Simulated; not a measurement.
# BaTe in the antiNiAs structure

Computed with an electronic-structure code (plane waves, PAW, 420 eV cutoff): PBE, scalar-relativistic, no spin polarisation, 8×8×6 k-mesh, Gaussian smearing of 0.05 eV; PAW files: the program's generated set soft_2.

```yaml
crystal:
  lattice:
    - [4.84884, 0.00000, 0.00000]
    - [-2.42442, 4.19922, 0.00000]
    - [0.00000, 0.00000, 8.60018]
  atoms:
    - { symbol: Ba, position: [0.33333, 0.66667, 0.25000] }
    - { symbol: Ba, position: [0.66667, 0.33333, 0.75000] }
    - { symbol: Te, position: [0.00000, 0.00000, 0.00000] }
    - { symbol: Te, position: [0.00000, 0.00000, 0.50000] }
```

This is a trial structure: the heavier alkaline earths' oxides and chalcogenides take the rock-salt structure.

The geometry was relaxed with PBE and stays fixed; the gap of the first row includes a band path, the others are on their meshes. A negative pressure means that the level wants a smaller cell.

```
 level         k-mesh  gap (eV)  P (GPa)  rough cost (core-min)
   PBE          8×8×6      1.36      0.0                      –
PBEsol          8×8×6      1.28     -1.5                   0.24
 HSE06          4×4×2      2.02     -0.2                    1.3
r²SCAN  8×8×6, 500 eV      1.65      0.0                    0.6
   LDA          8×8×6      1.24     -2.5                   0.25
```

(1) And under PBE with spin–orbit coupling (8×8×6): gap, pressure?

Answer:

(1) Gap 1.28 eV, pressure 0.0 GPa; cost roughly 2.8 core-minutes.

**Why the levels differ.**

To first order a pressure P at this geometry moves the equilibrium volume by ΔV/V ≈ P/B0, with B0 = 27 GPa from PBE's equation of state: PBEsol −1.50/27.4 = −5.5 %, about 41.4 Å³/atom; LDA −2.48/27.4 = −9.1 %, about 39.8 Å³/atom; HSE06 −0.19/27.4 = −0.7 %, about 43.5 Å³/atom (from 43.78). These are estimates, not relaxations, and those over 6 % overshoot where the cell shrinks, since it stiffens.

The pressures rise from LDA over PBEsol to PBE. The gradient terms favour an uneven density and so weaken the binding; PBEsol's are smaller than PBE's, and LDA has none.

Spin–orbit coupling narrows the gap on the mesh by 0.09 eV: it mixes and splits the levels near the band edges, and the outer parts move into the gap.

HSE06 widens the gap from 1.36 to 2.02 eV (meshes differ): its quarter of short-range exact exchange removes part of the self-interaction that holds occupied states too high in PBE.

Kohn–Sham gaps of semilocal functionals lie under measured ones, often by a third or more.

The hybrid's mesh is coarser. The hybrid's pressure is less tightly converged. Pressures are a third of the stress tensor's trace; costs are rough, on shared cores (Arm Neoverse V1).
